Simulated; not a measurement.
Here is a calculation.

Contents of input.yaml:

```yaml
crystal:
  lattice:
    - [3.60865777, 0.0, 0.0]
    - [-1.80432888, 3.1251893, 0.0]
    - [0.0, 0.0, 3.52187119]
  atoms:
    - { symbol: Ti, position: [0.0, 0.0, 0.0], spin: -0.1 }
    - { symbol: S, position: [0.6666666667, 0.3333333333, 0.5] }
kpoints:
  mp_grid: { grid: [6, 6, 5] }
scf:
  occupations: { method: gaussian, width: 0.05 }
hamiltonian:
  xc: lda
  pseudopotentials: { kind: all_electron, lapw: { basis_error: 0.001 } }
  hubbard:
    sites: [{ species: Ti, l: d, u_eff: 5 }]
    double_counting: fll
    projectors: ortho-atomic
magnetization:
  spin_polarized: true
output:
  forces: true
  stress: true
  eigenvalues: true
```

Potentials or basis: all-electron LAPW, scalar-relativistic.

Launch:

```bash
$ dft run input.yaml --threads 1 --pin off --max-ram 3072MiB --backend cpu --events-out ev --progress --plain --runs-dir out
```

Question: What does it give for the pressure?

Answer: -4.8 GPa.

Question: What does it give for the largest force?

Answer: 0.207 eV/Å.

Forces in eV/Å, atoms in the order of the input:
```
Ti   0.000  0.207  0.000
S    0.000 -0.207  0.000
```

Caveat: an odd mesh through Γ misses points on the zone boundary, where band edges often lie. The state reached can hang on the start; a lower one may exist.

Timing: the LDA+U single point behind this (2 atoms in its input) took 5.6 min of wall time on one thread of Arm Neoverse V2, with a peak memory of 0.48 GiB. The host was shared with other jobs. The program was a development build.
